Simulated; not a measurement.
**ThN (PbO type): a single-point run**

The task is a single-point run on ThN (PbO type). The structure is shown as the input types it.

Method: DFT LDA, scalar-relativistic, plane waves, PAW.

2 further runs of the same task are left out: 2 that didn't finish.

### Step 1. The structure to begin with

It takes space group P4/nmm (No. 129, tetragonal). Conventional cell: a = 4.087 Å, b = 4.087 Å, c = 5.819 Å, α = 90.00°, β = 90.00°, γ = 90.00°. Around Th (site symmetry 4mm) lie 4 N at 2.32 Å. N (site symmetry -4m2) is surrounded by 4 Th at 2.32 Å.

Coordinates:

```
Th N
1.0
     4.08666    0.00000    0.00000
     0.00000    4.08666    0.00000
     0.00000    0.00000    5.81857
Th N
2 2
Direct
  0.50000 0.00000 0.18852
  0.00000 0.50000 0.81148
  0.00000 0.00000 0.00000
  0.50000 0.50000 0.00000
```

### Step 2. The run

Input file input.yaml:

```yaml
crystal:
  lattice:
    - [4.0866613378, 0.0, 0.0]
    - [0.0, 4.0866613378, 0.0]
    - [0.0, 0.0, 5.8185709441]
  atoms:
    - { symbol: Th, position: [0.5, 0.0, 0.1885159859] }
    - { symbol: Th, position: [0.0, 0.5, 0.8114840141] }
    - { symbol: "N", position: [0.0, 0.0, 0.0] }
    - { symbol: "N", position: [0.5, 0.5, 0.0] }
basis:
  ecutwfc: 420
  ecutrho_ratio: 4
kpoints:
  mp_grid: { grid: [8, 8, 6] }
hamiltonian:
  xc: lda
scf:
  occupations: { method: fixed }
  max_iter: 100
output:
  forces: true
  stress: true
```

On the command line:

```console
$ dft run input.yaml --threads 4 --pin off --max-ram 4096MiB --backend cpu --events-out ev --progress --plain --runs-dir out
```

What happens when this is run?

The run converged and reported no error, with warnings (band overlap at count, metallic iterate, unresolved pair at count). Its log warns: «a fill by count may have filled part of one level: at k-index 16 the highest filled band, 10.372645 eV, and the lowest empty band, 10.372645 eV ...»

The suspect setting: scf.occupations.method is fixed; scf.occupations.width is missing. What could go wrong: fixed occupations where they can't hold. The run converged, but that does not make its result sound.

The test: set scf.occupations.method to gaussian and scf.occupations.width to 0.05.

Time and hardware: of two timed runs behind this (inputs of 4 atoms), the shorter needed 5 s of wall time and the longer 19 s, on 4 threads of Arm Neoverse N1. For example: LDA single point, 19 s. The hosts were shared with other jobs. The program was a development build.
